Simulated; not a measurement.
A free-standing 1T monolayer of SnSe2 was put through the program (plane waves). The cell was relaxed beforehand with r2SCAN.

The cell:
```
Sn Se
1.0
     3.83519    0.00000    0.00000
    -1.91760    3.32137    0.00000
     0.00000    0.00000   30.06503
Sn Se
1 2
Direct
  0.00000 0.00000 0.29935
  0.33333 0.66667 0.35169
  0.66667 0.33333 0.24701
```
Periodic in the plane only; c spans the vacuum.

Abridged output:
```
scf.n_extra_bands = 4 over 23 filled bands (N_el = 46.0): the run solves 27 bands
Functional definition: PBE
Crystal: 3 atoms, lattice volume = 382.972 Å³
Basis set: ecut = 420 eV, 7493 PW (Γ)
Symmetry: 12 space group operations
Space group: P-3m1 (ITA 164)
k-points: 19 of 144
preconditioner: auto → Resta (q_TF=auto, 1.916 Å⁻¹)  ε∞=1.7  [insulator: Δε(μ)=0.853 eV  σ=0.020 eV  ℏωp=7.6 eV]
SCF 1 converged in 6 iterations: F = -16963.371606 eV  dr2 = 6.73e-8
WARN: The input density's exchange-correlation potential varies sharply where the density is thin. Do not read a vacuum level from v_tot or v_xc, or from such a field of the output density. […]
Free energy (F): -16963.371606 eV
Fermi energy:    -5.608354 eV
--- Per-component energies (eV) ---
  E_band       = -1500.448762
  E_kinetic    = 424.317289
  E_local      = -94565.109337
  E_nonlocal   = -1222.439380
  E_hartree    = 47039.261143
  E_xc         = -589.349449
  E_vxc        = -290.655656
  E_paw        = -7963.897109
  E_vpaw       = 74.887340
  E_ewald      = 39913.846454
--- Forces (eV/Å), atoms counted from 1 ---
  atom   1  Sn      0.00000      0.00000      0.00000
  atom   2  Se      0.00000      0.00000      0.30684
  atom   3  Se      0.00000      0.00000    -0.30684
--- 2D stress c σ (N/m, compression-positive) ---
        1.148496       0.000000       0.000000
        0.000000       1.148496       0.000000
        0.000000       0.000000       0.000000
  P = ½ c Tr σ = 1.1485 N/m
--- Band table (eV; the first three rows and the last of 19) ---
  k-point 0: bands = […, -11.5697, -7.0907, -6.5289, -6.5289, -6.1298, -6.1298, -4.4153, -2.9481, -1.4061, -1.4061]
  k-point 1: bands = […, -11.5883, -7.1746, -7.0485, -6.7685, -6.4881, -6.0567, -4.0257, -2.5035, -1.5619, -1.2390]
  k-point 2: bands = […, -11.6828, -8.2209, -7.2597, -7.2011, -6.9308, -6.0465, -3.7499, -2.1596, -1.0708, -0.8426]
  k-point 18: bands = […, -13.1512, -9.6725, -9.6725, -9.2857, -6.8380, -6.8380, -4.1087, -0.6484, -0.6484, 0.6606]
```

Question: Which of these blocks stood in the input: relax, gw, phonons, dielectric, magnetization (spin_orbit)?

Answer: None of them. A single point prints forces and stress when the output block asks for them.

Question: Which k mesh was typed?

Answer: 12×12×1, Γ-centred.

Question: How were the bands filled?

Answer: With smearing of width σ = 0.02 eV (Fermi-Dirac in this run).

Command: `dft run input.yaml --threads 2 --pin off --max-ram 29491MiB --backend cpu --events-out ev --progress --plain --runs-dir out`. It took 11 s on 2 threads of AMD EPYC 7R13 Processor (Zen 3), with other jobs on the host, load about 1.5 per core; peak host memory 0.78 GiB.

All values are calculated for a non-magnetic cell, which may be hypothetical.

No spin-orbit coupling is included; it can move band edges with weight on the heavy atoms by tenths of an eV.
